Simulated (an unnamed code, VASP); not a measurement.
**TlBr: VASP beside the unnamed code**

File POSCAR:

```
TlBr
1.0
    3.9613511097      0.0000000000      0.0000000000
    0.0000000000      3.9613511097      0.0000000000
    0.0000000000      0.0000000000      3.9613511097
Tl Br
1 1
Direct
    0.0000000000      0.0000000000      0.0000000000
    0.5000000000      0.5000000000      0.5000000000
```

The input INCAR.step1:

```
PREC = Accurate
ENCUT = 520
EDIFF = 1E-5
ISMEAR = 0
SIGMA = 0.01
LREAL = F
LASPH = T
NELM = 100
ALGO = Normal
ISIF = 2
LWAVE = T
LCHARG = F
GGA = PE
NBANDS = 17
```

INCAR.step2

```
PREC = Accurate
ENCUT = 520
EDIFF = 1E-6
ISMEAR = 0
SIGMA = 0.01
LREAL = F
LASPH = T
NELM = 100
ALGO = Normal
ISIF = 2
LWAVE = F
LCHARG = F
GGA = PE
LHFCALC = T
HFSCREEN = 0.2079
PRECFOCK = Normal
ISTART = 1
NBANDS = 17
```

Contents of KPOINTS:

```
regular mesh
0
Gamma
  4 4 4
```

Input for the unnamed code:

```yaml
crystal:
  lattice:
    - [3.9613511097, 0.0, 0.0]
    - [0.0, 3.9613511097, 0.0]
    - [0.0, 0.0, 3.9613511097]
  atoms:
    - { symbol: Tl, position: [0.0, 0.0, 0.0] }
    - { symbol: Br, position: [0.5, 0.5, 0.5] }
kpoints:
  mp_grid: { grid: [4, 4, 4] }
  band_path:
    path: [[0.0, 0.0, 0.0], [0.0, 0.5, 0.0], [0.5, 0.5, 0.0], [0.5, 0.5, 0.5]]
    npoints: 1
hamiltonian:
  xc: hse06
scf:
  occupations: { method: fixed }
  n_extra_bands: 4
output:
  forces: true
  stress: true
  eigenvalues: true
```

Change from the starting cell: hydrostatic strain -0.8%.

Alike in both runs: task single point; functional HSE06; k mesh 4 × 4 × 4; no spin polarisation.

|  | VASP | unnamed code |
| --- | --- | --- |
| version | VASP 6.6.1 | unnamed code |
| potentials or method | VASP PAW PBE potentials, release 64 (Tl_d, Br) | plane waves, PAW |
| plane-wave cutoff (eV) | 520 | 420 |
| occupations | gaussian, width 0.01 eV | fixed |
| valence electrons in the cell | 20 | 20 |

```csv
,VASP,unnamed code,unnamed code less VASP
gap on the k mesh at the Fermi level (eV),2.51,2.50,-0.006
pressure (GPa),1.3,1.4,+0.05
```

The unnamed code warned: «stress_exchange_threshold_loose».

Caveats: the PAW data sets were made with another functional, which shifts forces and pressure a little (VASP); spin-orbit coupling is left out, which as a rule narrows the gap of such compounds by several tenths of an eV. A k mesh can miss the band edges.

Run times:

- unnamed code: 63 s of wall time on 4 threads (processor not recorded), started by `dft run input.yaml --threads 4 --pin off --max-ram 3686MiB --backend cpu --events-out ev --progress --plain --runs-dir out`.

Each run was timed once on a shared host, so it is rough. A run may also have computed things that aren't shown. The unnamed code was a development build.
